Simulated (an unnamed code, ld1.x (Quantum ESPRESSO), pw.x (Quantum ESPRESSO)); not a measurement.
## Nb: does the ultrasoft potential hold in the solid?

niobium (Nb), ultrasoft, made with ld1.x (Quantum ESPRESSO) 7.5 (LDA (PW92), scalar-relativistic). Core [Ar] 3d10, reference 4s2 4p6 4d4 5s0 5p0 (charge +1). Waves: 4s (bound): rcut 1.50, rcutus 1.70 bohr; 5s (bound, empty): rcut 1.50, rcutus 1.70 bohr; 4p (bound): rcut 1.70, rcutus 1.95 bohr; 5p (bound, empty): rcut 1.70, rcutus 1.95 bohr; 4d (bound): rcut 2.40, rcutus 2.55 bohr; 4d channel at 1.45 Ry: rcut 2.40, rcutus 2.55 bohr. Local part: all-electron potential smoothed inside 1.70 bohr (lloc = -1). Core correction: a·sin(br)/r model core inside 0.85 bohr. Augmentation charge: PSQ, inside the norm-conserving radii.

Atomic tests: configuration tests: test run stopped at test 1 of 9 (negative rho); lowest eigenvalue of the overlap operator: -15.60 (s channel); it is negative, so in a basis up to 400 Ry S is not positive definite; density cutoff estimated by the generator: 156 Ry.

Crystal test: fcc Nb in pw.x 7.5, no spin, 14³ k-points, Fermi–Dirac smearing 0.01 Ry, cutoffs 40/320 Ry. The lattice is a test structure that the element need not adopt, and mesh and smearing are coarse.

pw.x input:

```
&control
  calculation='scf', prefix='x', pseudo_dir='./', outdir='./tmp', tstress=.true., disk_io='none'
/
&system
  ibrav=0, nat=1, ntyp=1, ecutwfc=40, ecutrho=320, nbnd=14,
  occupations='smearing', smearing='fd', degauss=0.01
/
&electrons
  conv_thr=1e-09, mixing_beta=0.4, electron_maxstep=70
/
ATOMIC_SPECIES
Nb 1.0 Nb.UPF
CELL_PARAMETERS angstrom
  0.00000000 2.06834613 2.06834613
  2.06834613 0.00000000 2.06834613
  2.06834613 2.06834613 0.00000000
ATOMIC_POSITIONS crystal
Nb 0.0000 0.0000 0.0000
K_POINTS automatic
14 14 14 0 0 0
```

```bash
pw.x < Nb.scf.in > Nb.scf.out
```

Q: How does the run end?

A: Failed (cdiaghg: S matrix not positive definite). The atomic test gives a lowest overlap eigenvalue of -15.60 in the s channel. The ghost test of this file was not conclusive. Its overlap operator is not positive definite. Atomic configuration tests: test run stopped at test 1 of 9 (negative rho). The log shows:

```
Message from routine setup:
     using ibrav=0 with symmetry is DISCOURAGED, use correct ibrav instead
     lattice parameter (alat)  =       5.5276  a.u.
     unit-cell volume          =     119.4253 (a.u.)^3
     number of electrons       =        13.00
     number of Kohn-Sham states=           14
     kinetic-energy cutoff     =      40.0000  Ry
     charge density cutoff     =     320.0000  Ry
     scf convergence threshold =      1.0E-09
     Exchange-correlation= PW
     number of k points=   104  Fermi-Dirac smearing, width (Ry)=  0.0100
     Error in routine cdiaghg (26):
     S matrix not positive definite
```
